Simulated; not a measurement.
# How much does Au in Ag(111), 2x2 scatter?

How strong a scatterer is Au in Ag(111), 2x2, and does relaxation matter?

Method: plane-wave DFT, PBE, PAW files; ballistic transport by layer matching (Landauer), zero bias; PAW set soft_1, in the first sound run; inputs show where later runs differ.

## (1) The structure

The cell holds 44 atoms: 43 Ag and 1 Au. Cell: a = 5.779 Å, b = 5.779 Å, c = 26.004 Å, α = 86.8°, β = 93.2°, γ = 120.0°. It derives from Ag. Regions: lead, 24 atoms (24 Ag); scattering region, 20 atoms (19 Ag and 1 Au). The structure is stacked along c, and the current runs across the ab planes.

## (2) Transmission at ideal sites

The defect sits in one plane of the supercell, all atoms on ideal sites; the layers about the cell's end are the lead. The mesh across the current, 10×10, is finer than the density's, because channels open and close sharply across the zone. Energies from -0.1 to 0.1 eV in steps of 0.05 eV are too few for the program's thermal sum, so it prints no conductance; for a metal the transmission near the Fermi level serves, at a fraction of the cost.

input.yaml reads:

```yaml
crystal:
  lattice:
    - [5.7787594586, 0.0, 0.0]
    - [-2.8893797293, 5.0045524935, 0.0]
    - [-1.4446898646, 0.8340920822, 25.9508553696]
  atoms:
    - { symbol: Ag, position: [0.0075757576, 0.9924242424, 0.0454545455] }
    - { symbol: Ag, position: [0.0075757576, 0.4924242424, 0.0454545455] }
    - { symbol: Ag, position: [0.5075757576, 0.9924242424, 0.0454545455] }
    - { symbol: Ag, position: [0.5075757576, 0.4924242424, 0.0454545455] }
    - { symbol: Ag, position: [0.1893939394, 0.3106060606, 0.1363636364] }
    - { symbol: Ag, position: [0.1893939394, 0.8106060606, 0.1363636364] }
    - { symbol: Ag, position: [0.6893939394, 0.3106060606, 0.1363636364] }
    - { symbol: Ag, position: [0.6893939394, 0.8106060606, 0.1363636364] }
    - { symbol: Ag, position: [0.3712121212, 0.1287878788, 0.2272727273] }
    - { symbol: Ag, position: [0.3712121212, 0.6287878788, 0.2272727273] }
    - { symbol: Ag, position: [0.8712121212, 0.1287878788, 0.2272727273] }
    - { symbol: Ag, position: [0.8712121212, 0.6287878788, 0.2272727273] }
    - { symbol: Ag, position: [0.053030303, 0.946969697, 0.3181818182] }
    - { symbol: Ag, position: [0.053030303, 0.446969697, 0.3181818182] }
    - { symbol: Ag, position: [0.553030303, 0.946969697, 0.3181818182] }
    - { symbol: Ag, position: [0.553030303, 0.446969697, 0.3181818182] }
    - { symbol: Ag, position: [0.2348484848, 0.2651515152, 0.4090909091] }
    - { symbol: Ag, position: [0.2348484848, 0.7651515152, 0.4090909091] }
    - { symbol: Ag, position: [0.7348484848, 0.2651515152, 0.4090909091] }
    - { symbol: Ag, position: [0.7348484848, 0.7651515152, 0.4090909091] }
    - { symbol: Au, position: [0.4166666667, 0.0833333333, 0.5] }
    - { symbol: Ag, position: [0.4166666667, 0.5833333333, 0.5] }
    - { symbol: Ag, position: [0.9166666667, 0.0833333333, 0.5] }
    - { symbol: Ag, position: [0.9166666667, 0.5833333333, 0.5] }
    - { symbol: Ag, position: [0.0984848485, 0.9015151515, 0.5909090909] }
    - { symbol: Ag, position: [0.0984848485, 0.4015151515, 0.5909090909] }
    - { symbol: Ag, position: [0.5984848485, 0.9015151515, 0.5909090909] }
    - { symbol: Ag, position: [0.5984848485, 0.4015151515, 0.5909090909] }
    - { symbol: Ag, position: [0.2803030303, 0.2196969697, 0.6818181818] }
    - { symbol: Ag, position: [0.2803030303, 0.7196969697, 0.6818181818] }
    - { symbol: Ag, position: [0.7803030303, 0.2196969697, 0.6818181818] }
    - { symbol: Ag, position: [0.7803030303, 0.7196969697, 0.6818181818] }
    - { symbol: Ag, position: [0.4621212121, 0.0378787879, 0.7727272727] }
    - { symbol: Ag, position: [0.4621212121, 0.5378787879, 0.7727272727] }
    - { symbol: Ag, position: [0.9621212121, 0.0378787879, 0.7727272727] }
    - { symbol: Ag, position: [0.9621212121, 0.5378787879, 0.7727272727] }
    - { symbol: Ag, position: [0.1439393939, 0.8560606061, 0.8636363636] }
    - { symbol: Ag, position: [0.1439393939, 0.3560606061, 0.8636363636] }
    - { symbol: Ag, position: [0.6439393939, 0.8560606061, 0.8636363636] }
    - { symbol: Ag, position: [0.6439393939, 0.3560606061, 0.8636363636] }
    - { symbol: Ag, position: [0.3257575758, 0.1742424242, 0.9545454545] }
    - { symbol: Ag, position: [0.3257575758, 0.6742424242, 0.9545454545] }
    - { symbol: Ag, position: [0.8257575758, 0.1742424242, 0.9545454545] }
    - { symbol: Ag, position: [0.8257575758, 0.6742424242, 0.9545454545] }
kpoints:
  mp_grid: { grid: [4, 4, 1] }
hamiltonian:
  xc: pbe
  pseudopotentials: { kind: paw, paw: { folder: soft_1 } }
scf:
  occupations: { method: fermi_dirac, width: 0.1 }
output:
  transmission: { leads: [[0, 4]], kmesh: [10, 10], e_range: [-0.1, 0.1], de: 0.05 }
  write_potential: true
  write_density: true
  volumetric_format: npy
  elf: true
```

Launch:

```console
dft run input.yaml --threads 4 --pin off --max-ram 15360MiB --backend cpu --events-out ev --progress --plain --runs-dir out
```

Numbers of over 12 decimals in the logs are rounded to 6 here.

What it wrote:

```text
Engine: dft, aarch64-unknown-linux-gnu
Pseudopotentials: kind: paw
Pseudopotential: Ag, paw, valence charge 19, recommended cutoff 420 eV (normal), soft_1/Ag.paw
Pseudopotential: Au, paw, valence charge 19, recommended cutoff 420 eV (normal), soft_1/Au.paw
Functional definition: PBE
  parameter kappa = 0.804
  parameter beta = 0.066725
  exchange = pbe_x(kappa = kappa, mu = beta*pi^2/3)
  correlation = pbe_c(beta = beta)
Crystal: 44 atoms, lattice volume = 750.501 Å³
Basis set: ecut = 420 eV, 14721 PW (Γ)
Bands: 502, of which v1, the nominal top of the filled ones, is band 418 counted from 1 (417 counted from 0)
Symmetry: 4 space group operations
Space group: C2/m (ITA 12), of the structure as read, at distance tolerance 9.1e-5 Å
k-points: 7 of 16
Non-local potential: Ag, projectors of the file, l = 0: 3, l = 1: 2, l = 2: 2, l = 3: 1
Non-local potential: Au, projectors of the file, l = 0: 3, l = 1: 2, l = 2: 2, l = 3: 1
PAW form: soft (Blöchl's): semilocal exchange-correlation on the pseudo side does not see the compensation charge
PAW one-centre angular grid: Ag, 590 points (default); XC on 64 Gauss nodes
PAW one-centre angular grid: Au, 590 points (default); XC on 64 Gauss nodes
Initial density: superposition of atomic densities (chi_scale 0.1, normalization cell, long waves of neutral atoms (reshape's long-wave potential 3.12 eV rms, cloud 2.81 Å wide))
Initial wavefunctions: pseudopotential atomic-orbital guess
Functional: x = pbe(κ = 0.804, μ = 0.219515), c = pbe(β = 0.066725)
SCF iter   1: F=—  HF=-339570.508658 eV  |F-HF|=—  |Δ(HF+E_count)|=         —  Δρ=1.41e-1  dr2=6.53e2  ethr=3.10e-3  ⟨swp⟩=4.0  Hψ=10503  notcnv=0  defer=58
preconditioner: auto → Kerker (q_TF=auto, 2.778 Å⁻¹)  [metal: Δε(μ)=0.026 eV  Ē_g=10.362 eV  σ=0.100 eV  W_gap=0.07  n_scr=292 (ndim 8)  ℏωp=29.8 eV  f_vac=0.000  D(μ)=15.01/eV (n_scr^D=86)]
SCF iter   2: F=—  HF=-339552.912418 eV  |F-HF|=—  |Δ(HF+E_count)|=    1.76e1  Δρ=5.78e-2  dr2=8.64e1  ethr=3.10e-3  ⟨swp⟩=2.0  Hψ=5945  notcnv=0  defer=404
SCF iter   3: F=—  HF=-339548.478104 eV  |F-HF|=—  |Δ(HF+E_count)|=    4.43e0  Δρ=2.33e-2  dr2=2.38e1  ethr=3.10e-3  ⟨swp⟩=2.0  Hψ=3533  notcnv=0  defer=407
SCF iter   4: F=—  HF=-339547.764316 eV  |F-HF|=—  |Δ(HF+E_count)|=   7.14e-1  Δρ=1.41e-2  dr2=1.30e1  ethr=2.85e-3  ⟨swp⟩=1.0  Hψ=3907  notcnv=0  defer=407
SCF iter   5: F=—  HF=-339547.310890 eV  |F-HF|=—  |Δ(HF+E_count)|=   4.53e-1  Δρ=9.43e-3  dr2=6.51e0  ethr=1.55e-3  ⟨swp⟩=1.3  Hψ=3216  notcnv=0  defer=407
SCF iter   6: F=—  HF=-339547.065965 eV  |F-HF|=—  |Δ(HF+E_count)|=   2.45e-1  Δρ=6.35e-3  dr2=2.82e0  ethr=7.79e-4  ⟨swp⟩=1.1  Hψ=3904  notcnv=0  defer=435
SCF iter   7: F=—  HF=-339546.900794 eV  |F-HF|=—  |Δ(HF+E_count)|=   1.65e-1  Δρ=3.06e-3  dr2=5.66e-1  ethr=3.38e-4  ⟨swp⟩=1.9  Hψ=3552  notcnv=0  defer=439
SCF iter   8: F=—  HF=-339546.858065 eV  |F-HF|=—  |Δ(HF+E_count)|=   4.27e-2  Δρ=7.84e-4  dr2=3.24e-2  ethr=6.77e-5  ⟨swp⟩=1.9  Hψ=4240  notcnv=0  defer=443
SCF iter   9: F=—  HF=-339546.855120 eV  |F-HF|=—  |Δ(HF+E_count)|=   2.95e-3  Δρ=2.07e-4  dr2=2.68e-3  ethr=3.88e-6  ⟨swp⟩=2.0  Hψ=4764  notcnv=0  defer=443
SCF iter  10: F=—  HF=-339546.854832 eV  |F-HF|=—  |Δ(HF+E_count)|=   2.88e-4  Δρ=5.81e-5  dr2=1.00e-4  ethr=3.20e-7  ⟨swp⟩=2.0  Hψ=4765  notcnv=0  defer=443
SCF iter  11: F=—  HF=-339546.854864 eV  |F-HF|=—  |Δ(HF+E_count)|=   3.16e-5  Δρ=2.44e-5  dr2=8.76e-6  ethr=1.20e-8  ⟨swp⟩=2.0  Hψ=4763  notcnv=0  defer=443
SCF iter  12: F=—  HF=-339546.855670 eV  |F-HF|=—  |Δ(HF+E_count)|=   8.07e-4  Δρ=7.03e-6  dr2=7.42e-7  ethr=1.05e-9  ⟨swp⟩=2.0  Hψ=5472  notcnv=0  defer=443
SCF iter  13: F=—  HF=-339546.855670 eV  |F-HF|=—  |Δ(HF+E_count)|=  8.73e-10  Δρ=2.68e-6  dr2=1.27e-7  ethr=8.88e-11  ⟨swp⟩=2.0  Hψ=5998  notcnv=0  defer=443
SCF iter  14: F=-339546.855670 eV  HF=-339546.855670 eV  |F-HF|=2.12e-8  |Δ(HF+E_count)|=   5.82e-9  Δρ=8.67e-7  dr2=2.40e-8  ethr=1.20e-11  ⟨swp⟩=9.6  Hψ=14203  notcnv=0
SCF 1 converged in 14 iterations: F = -339546.855670 eV  dr2 = 2.40e-8
  greatest PAW one-centre occupation: 1.001 electrons in one spin orbital (limit 2), on the Ag atom at site 40 (counted from 0), in its partial waves of l = 0
transmission: 106 of 1023 steps passed
transmission: 205 of 1023 steps passed
[...]
transmission: 1023 of 1023 steps passed
SCF converged after 14 iterations
Free energy (F): -339546.855670 eV
Harris-Foulkes:  -339546.855670 eV  (|F-HF|=2.12e-8)
Internal energy: -339546.341460 eV  (E = F + TS)
E sigma→0 (E₀):  -339546.598565 eV
Entropy (-TS):   -0.514210 eV (-11.687 meV/atom)
Fermi energy:    17.252693 eV
--- Per-component energies (eV) ---
  E_band       = -10369.950147
  E_kinetic    = 20698.887635
  E_local      = -91323.975968  (includes V_loc(G=0)·N_el)
  E_nonlocal   = 1459.756056
  E_hartree    = 44810.203082
  E_xc         = -7062.662408
  E_vxc        = -8929.463261  (∫ρ·V_xc dr)
  E_paw        = -179810.344266  (= ΣΔE_a)
  E_vpaw       = -21895.572885  (= ΣTr[D̂ρ^β])
  E_aug_tail   = 0.017928  (compensation charges beyond the density's cutoff)
  E_ewald      = -128318.223520
  E_smearing   = -0.514210  (= −TS)
  E_closure    = -0.000000  (closes the sum)
  Σ components = -339546.855670   (vs F -339546.855670, Δ=0.00e0)
--- Band table (eV; the first three rows and the last of 7) ---
  k-point 0: bands = [... 414 lower, 17.3638, 17.6844, 17.7101, 17.9840, 17.9911, 17.9946, 18.0216, 18.2230, ... 80 higher]
  k-point 1: bands = [... 414 lower, 16.9901, 17.0514, 17.1204, 17.1426, 17.2751, 17.4668, 17.5092, 17.6126, ... 80 higher]
  k-point 2: bands = [... 414 lower, 16.9891, 16.9898, 17.1622, 17.1635, 17.2115, 17.2458, 17.2659, 17.3163, ... 80 higher]
  k-point 6: bands = [... 414 lower, 16.8974, 16.9069, 16.9117, 16.9466, 17.4624, 17.4648, 17.4690, 17.4888, ... 80 higher]
--- Transmission ---
  basis      : 253 plane waves across, 33 finite elements along
  points     : 31, standing for a mesh of 10 x 10
  energies   : 5 from -0.100000 to 0.100000 eV about the Fermi level, 0.050000 eV apart; the leads are filled to 0.000000 eV, and channels, transmission and decay are at 0.000000 eV
  crystal 0  : Ag4, at the sites [0, 4], period 2.3592 Å, over 23.59 Å; its Hamiltonian steps by up to 1.9 meV
    offset         : up to 0.0000 Å between an atom of the period and one for which it stands
    channels       : 3.210000e0 a spin
    conductance    : none, the energies end too early or step too widely for 300 K: set another output.transmission.e_range or a lower de, or, where they end at an eighth of basis.ecutwfc, a higher one
  junction   : crystal 0 to crystal 0, 0.70 to 24.29 Å
    transmission   : 3.160101e0 a spin
    conductance    : none, the energies end too early or step too widely for 300 K: set another output.transmission.e_range or a lower de, or, where they end at an eighth of basis.ecutwfc, a higher one
```

The job ended after 6.5 min (4 threads of Arm Neoverse V1, shared host; peak memory 6.3 GiB).

Numbers from this step:

```yaml
free_energy: -339546.8557 eV
energy_at_zero_smearing: -339546.5986 eV
fermi_energy: 17.25 eV
cell_area: 28.92 Å²
transmission_per_spin_nearest_the_fermi_level: 3.160
open_channels_per_spin_nearest_the_fermi_level: 3.21
step_of_the_lead_s_potential: 1.9 meV
```

Per spin. Transmission, zone mean against energy, zero at the Fermi level:

| energy (eV) | transmission, zone mean |
| --- | --- |
| -0.1000 | 3.15 |
| -0.0500 | 3.16 |
| 0.0000 | 3.16 |
| 0.0500 | 3.16 |
| 0.1000 | 3.17 |

Per spin. The open channels, zone mean, lead stays at 3.21 for energy from -0.1 to 0.1 eV.

Transmission over k1 and k2. At 0.0000 eV from the Fermi level.

Ten even steps from '_' (2.85) to '@' (3.88):
```
..@@......@@........
....@@....@@........
......@@..@@........
........____........
@@@@@@@@______@@@@@@
..........____......
..........@@..@@....
..........@@....@@..
..........@@......@@
@@........@@........
```
Columns: k1 (b1) from -0.5 to 0.4; rows upwards: k2 (b2) from -0.5 to 0.4.

Open channels over k1 and k2. At 0.0000 eV from the Fermi level.

Ten even steps from '_' (3.00) to '@' (4.00):
```
__@@______@@________
____@@____@@________
______@@__@@________
____________________
@@@@@@@@______@@@@@@
____________________
__________@@__@@____
__________@@____@@__
__________@@______@@
@@________@@________
```
Columns: k1 (b1) from -0.5 to 0.4; rows upwards: k2 (b2) from -0.5 to 0.4.

Valence density in the ca plane at fractional y = 0.083, with atoms of Au and Ag within 0.2 Å of it. It is the smooth field of the valence electrons, not physical close to the nuclei.

Ten steps, logarithmic in the rise over the least value, from '0' (0 e/Å³) to '9' (16 e/Å³), each cell a mean:
```
10014676311111000000001489973100000000000025
00136998510000000000001589973100000001111114
00136997410011000011101367752011110012443111
10024775311232100122210133320012321124664200
10012332112455311233310011110023431124664201
11000111012566311233310112211112321013442112
11001121112455310122211246642111110001111124
10013554211232100011101478863100000000000025
00025887410110000000002589974100000000110025
00136998510000000000002478863101110001232112
00126887410121100011111256531112221013553101
10013554211344210123210122210123331124664200
10001121012565311234310011110023321113553111
11000111012565311133210123321012211012321113
10001332111343200111101357752101100000110025
```
Columns run along c (16.0 Å, from fractional 0.15 to 0.76 of the cell), rows up along a (5.8 Å). Atoms in or near the plane, at fractional coordinates: Au at (0.50, 0.42), Ag at (0.50, 0.92).

Electrostatic potential energy in the ca plane at fractional y = 0.083, with atoms of Au and Ag within 0.2 Å of it. With pseudopotentials it is smooth inside the atoms' cores, unlike the true potential.

Values in eV, 8 rows by 16 columns, each cell a mean:
```
 18   3  -7  14  17  19  19  19   2   0   8  19  20  19  18   9
 18   1  -6  14  15  19  18  17  10  -3  15  14  17  10   2  17
 18  15  10  16  -4  11  11  10  18  16  18   6  14   6  -2  17
 17  17  12  16  -1  13  15  15  11  -5  14  16  18  17  15  10
 18   3  -6  14  17  19  19  19   1 -12   7  19  20  19  18   9
 18   1  -6  14  15  19  18  17   9  -6  14  14  17  10   2  17
 18  15  10  16  -4  11  11  10  18  16  18   6  14   6  -2  17
 17  17  13  16  -1  13  15  14  12  -3  14  16  18  17  15  10
```
Columns run along c (16.0 Å, from fractional 0.15 to 0.76 of the cell; values clipped at the 3rd and 97th percentile), rows up along a (5.8 Å). Atoms in or near the plane, at fractional coordinates: Au at (0.50, 0.42), Ag at (0.50, 0.92).

ELF in the ca plane at fractional y = 0.083, with atoms of Au and Ag within 0.2 Å of it. It is the smooth field of the valence electrons, not physical close to the nuclei.

Ten even steps from '0' (0.16) to '9' (0.75), each cell a mean:
```
00002454100000000000000269852000000000000003
00014785300000000000000369851000000000000002
00014785200000000000000145530000000001221000
00003553100011000001000011100001110002442000
00000110000233100012100000000002210002442000
00000000001344200012100012210001110001221001
00000000000233100001000234431000000000000003
00001332000111000000001357753100000000000004
00013665200000000000001469953100000000000003
00014786300000000000001367752100000000110001
00014664200000000000001244431000100001332000
00001332000122100011100112110001210002443000
00000000001344200012100000000001210002332000
00000000001343200011100001100000100000110002
00000111000122000000000135531000000000000003
```
Columns run along c (16.0 Å, from fractional 0.15 to 0.76 of the cell), rows up along a (5.8 Å). Atoms in or near the plane, at fractional coordinates: Au at (0.50, 0.42), Ag at (0.50, 0.92).

Over the solved energies the transmission per spin lies between 3.15 and 3.17, out of 3.21 channels of the lead on average (up to 3.21).

## (3) Resistance at ideal sites

This step: plane-wave DFT, PBE, PAW files; ballistic transport by layer matching (Landauer), zero bias; area resistance of the defect plane and resistivity an atomic per cent; PAW set soft_1.

Numbers from this step:

* area resistance: 0.01852 fΩ m²
* T over the leads' mean channel count: 0.9843
* resistivity per at.% scaled from this dense plane, with the factor 3/4 for isotropic scattering: 0.2355 µΩ cm

Averaged over the energies near the Fermi level, 98.4 % of the channels pass, which makes 0.0185 fΩ m².

By hand, with T and the leads' channels N averaged over the energies near the Fermi level: RA = A (h/2e²)(1/T − 1/N) = 28.92×10⁻²⁰ m² × 12 906 Ω × (1/3.160 − 1/3.210) = 0.0185 fΩ m². Per atomic per cent: RA × A / V_atom × 0.01 × 3/4 = 0.235 µΩ cm, with the host's V_atom = 17.06 Å³.

(Continued in part 2 of 3.)

[Logs are printed without paths, hosts, clocks, repeated set-up lines and the standing remarks that a program may print on its own settings, such as how far it seeks lower states.]

[Hosts, paths, dates, database ids (printed as entryN), source tags and the programs' standing remarks are cut or masked in the printed files.]
